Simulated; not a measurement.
LiYbS2: relaxation

Launch command:

```bash
dft run input.yaml --threads 2 --pin off --max-ram 4096MiB --backend cpu --events-out ev --progress --plain --runs-dir out
```

The input file (plane waves):

```yaml
crystal:
  lattice:
    - [3.82390675, 0.0, 0.0]
    - [-1.91195388, 3.31160514, 0.0]
    - [-3.82390776, 2.20773001, 12.65202596]
  atoms:
    - { symbol: Li, position: [0.0, 0.0, 0.0] }
    - { symbol: Li, position: [0.0, 0.0, 0.5] }
    - { symbol: Yb, position: [0.5, 0.5, 0.25] }
    - { symbol: Yb, position: [0.5, 0.5, 0.75] }
    - { symbol: S, position: [0.24472, 0.75528, 0.36708] }
    - { symbol: S, position: [0.24472, 0.75528, 0.86708] }
    - { symbol: S, position: [0.75528, 0.24472, 0.13292] }
    - { symbol: S, position: [0.75528, 0.24472, 0.63292] }
  symmetry: { detect: false, time_reversal: true }
kpoints:
  mp_grid: { grid: [6, 6, 3], shift: [0, 0, 0] }
magnetization:
  spin_polarized: true
scf:
  occupations: { method: fermi_dirac, width: 0.0189 }
  lower_state_search: "off"
hamiltonian:
  pseudopotentials: { kind: paw }
  xc: pbe
  hubbard: { projectors: atomic, sites: [{ species: Yb, l: f, u_eff: 6.75 }] }
basis:
  ecutwfc: 420
  fft_grid_basis: typed
relax:
  max_steps: 80
  cell: { p_target: 0.0 }
output:
  forces: true
  stress: true
  eigenvalues: true
  bader: true
  populations: true
  elf: true
  write_potential: true
  volumetric_format: npy
  dos:
    e_range: [-12, 8]
    de: 0.05
    projected: { site_lists: { Li: [Li], S: [S], Yb: [Yb] } }
checkpoint:
  read: saved_state
```

Origin of the cell: a known structure type with other elements, at an estimated volume, so it need not be a known compound.

The saved state is a converged single point of the same cell, with its larger moments on Yb3 down, Yb4 up.

The program first moved the atoms by about 0.01 Å at random, to leave a saddle point that the symmetry would hold.

Steps («new basis» is an SCF on plane waves selected anew at the same cell):

```json
{"step": "1", "ΔF (meV/atom)": "0.0", "max force component (eV/Å)": "0.644", "P (GPa)": "1.52", "volume (Å³)": "160.22", "SCF iterations": "9", "step was": "accepted"}
{"step": "2", "ΔF (meV/atom)": "0.7", "max force component (eV/Å)": "0.736", "P (GPa)": "-1.68", "volume (Å³)": "157.28", "SCF iterations": "12", "step was": "rejected"}
{"step": "3", "ΔF (meV/atom)": "-13.1", "max force component (eV/Å)": "0.043", "P (GPa)": "-0.29", "volume (Å³)": "159.63", "SCF iterations": "28", "step was": "accepted"}
{"step": "4", "ΔF (meV/atom)": "-13.5", "max force component (eV/Å)": "0.016", "P (GPa)": "-0.12", "volume (Å³)": "158.42", "SCF iterations": "8", "step was": "accepted"}
{"step": "5", "ΔF (meV/atom)": "-13.5", "max force component (eV/Å)": "0.013", "P (GPa)": "-0.02", "volume (Å³)": "157.93", "SCF iterations": "8", "step was": "accepted"}
{"step": "6", "ΔF (meV/atom)": "-13.5", "max force component (eV/Å)": "0.004", "P (GPa)": "0.00", "volume (Å³)": "157.96", "SCF iterations": "6", "step was": "accepted"}
{"step": "7", "ΔF (meV/atom)": "-13.6", "max force component (eV/Å)": "0.004", "P (GPa)": "0.01", "volume (Å³)": "157.96", "SCF iterations": "18", "step was": "new basis"}
{"step": "8", "ΔF (meV/atom)": "-13.6", "max force component (eV/Å)": "0.000", "P (GPa)": "0.00", "volume (Å³)": "158.05", "SCF iterations": "7", "step was": "accepted"}
{"step": "9", "ΔF (meV/atom)": "-13.6", "max force component (eV/Å)": "0.000", "P (GPa)": "0.00", "volume (Å³)": "158.05", "SCF iterations": "15", "step was": "new basis"}
```

Before:

Space group R-3m (No. 166); the run's cell has a = 3.824 Å, b = 3.824 Å, c = 13.400 Å, α = 73.42°, β = 106.58°, γ = 120.00°. Shortest distances: S–Yb 2.66 Å, Li–S 2.78 Å.

The relaxed structure.

Space group R-3m (No. 166); the run's cell has a = 3.860 Å, b = 3.860 Å, c = 13.036 Å, α = 72.78°, β = 107.22°, γ = 120.00°. Shortest distances: S–Yb 2.69 Å, Li–S 2.71 Å.

```xyz
8
Lattice="3.8597 0.0000 -0.0001 -1.9299 3.3426 0.0000 -3.8599 2.2284 12.2503" Properties=species:S:1:pos:R:3 pbc="T T T"
Li   -0.0012    0.0036    0.0017
Li   -1.9312    1.1190    6.1269
Yb   -0.0015    2.2328    3.0642
Yb   -1.9315    3.3472    9.1894
S    -1.9313    3.3470    4.5795
S    -3.8613    4.4613   10.7047
S     1.9283    1.1185    1.5489
S    -0.0016    2.2330    7.6741
```

* Free energy lowered by: 13.6 meV/atom
* Volume change: -1.35 %
* Final pressure: 0.00 GPa
* Relaxation steps listed: 9
* Site moments at the end (small spheres, which read low): Yb3 -0.9, Yb4 +0.9 μB
* Total moment: 0.00 μB

Caveats: no spin-orbit coupling, though heavy elements are present; the displaced walk ended near the symmetry of the start; the magnetic state was chosen at the start cell and may not be the lowest after relaxing; the program displaced the start to leave a saddle point.

It ran for 20 min on 2 threads of Arm Neoverse V1 (shared host), peak memory 1 GiB, from a saved density.
